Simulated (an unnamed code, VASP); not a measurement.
This is a calculation of SnS for the unnamed code.

input.yaml

```yaml
crystal:
  lattice:
    - [3.66317621, 0.0, 0.0]
    - [0.0, 3.66317621, 0.0]
    - [0.0, 0.0, 3.66317621]
  atoms:
    - { symbol: Sn, position: [0.0, 0.0, 0.0] }
    - { symbol: S, position: [0.5, 0.5, 0.5] }
hamiltonian:
  xc: pbe
  pseudopotentials: { kind: paw }
kpoints:
  mp_grid: { grid: [7, 7, 7] }
scf:
  occupations: { method: fermi_dirac, width: 0.05 }
output:
  forces: true
  stress: true
  eigenvalues: true
relax:
  f_tol: 0.01
  max_steps: 40
  cell: { stress_tol: 0.05 }
```

Potentials or basis: unnamed-code PAW.

The run is started by

```sh
$ dft run input.yaml --threads 2 --pin off --max-ram 5632MiB --backend cpu --events-out ev --progress --plain --runs-dir out
```

Translate it to VASP 6.6.1. Potentials there: VASP PAW PBE potentials, release 64 (Sn_d, S).

As run (the cutoff follows the program's own potentials):

File INCAR:

```
SYSTEM = SnS
PREC = Accurate
ENCUT = 600
EDIFF = 1E-6
ISMEAR = -1
SIGMA = 0.05
LREAL = .False.
LASPH = .True.
NELM = 100
ALGO = Fast
ISIF = 3
LWAVE = .False.
LCHARG = .False.
GGA = PE
IBRION = 2
NSW = 40
EDIFFG = -0.02
```

The input KPOINTS:

```
Automatic mesh
0
Gamma
  7 7 7
  0 0 0
```

Contents of POSCAR:

```
SnS
1.0
    3.6631762100      0.0000000000      0.0000000000
    0.0000000000      3.6631762100      0.0000000000
    0.0000000000      0.0000000000      3.6631762100
Sn S
1 1
Direct
    0.0000000000      0.0000000000      0.0000000000
    0.5000000000      0.5000000000      0.5000000000
```

Potentials or basis: VASP PAW PBE potentials, release 64 (Sn_d, S).

The run is started by

```sh
$ cat potpaw_PBE.64/Sn_d/POTCAR potpaw_PBE.64/S/POTCAR > POTCAR
$ mpirun -np 1 vasp_std > vasp.out
```

Both were run:

|  | VASP | unnamed code | unnamed code less VASP |
| --- | --- | --- | --- |
| gap on the k mesh at the Fermi level, each at its own relaxed structure (eV) | none | none | - |
| relaxed volume (Å³/atom) | 22.44 | 22.44 | -0.003 |
| relaxed cell length with the largest relative difference (Å) | 3.554 | 3.554 | -0.0001 |
| energy change over the relaxation (meV/atom) | -34 | -33 | +0.2 |

A gap of «none» marks a metal or a gap that the smearing closes.

Caveats: the plane-wave basis is chosen anew once the cell has moved, so the energies of steps on either side of that aren't comparable (unnamed code).

Time and hardware:

|  | unnamed code | VASP |
| --- | --- | --- |
| wall time | 3.4 s | not given |
| run on | 2 threads | 1 core |
| processor | Arm Neoverse V1 | AMD EPYC 7R43 (Zen 3) |
| launch command | `dft run input.yaml --threads 2 --pin off --max-ram 5632MiB --backend cpu --events-out ev --progress --plain --runs-dir out` | `mpirun -np 1 vasp_std > vasp.out` |

Each run was timed once on a host shared with other jobs, which can slow it. The unnamed code's time covers its whole relaxation, of 5 steps. The unnamed code was a development build.
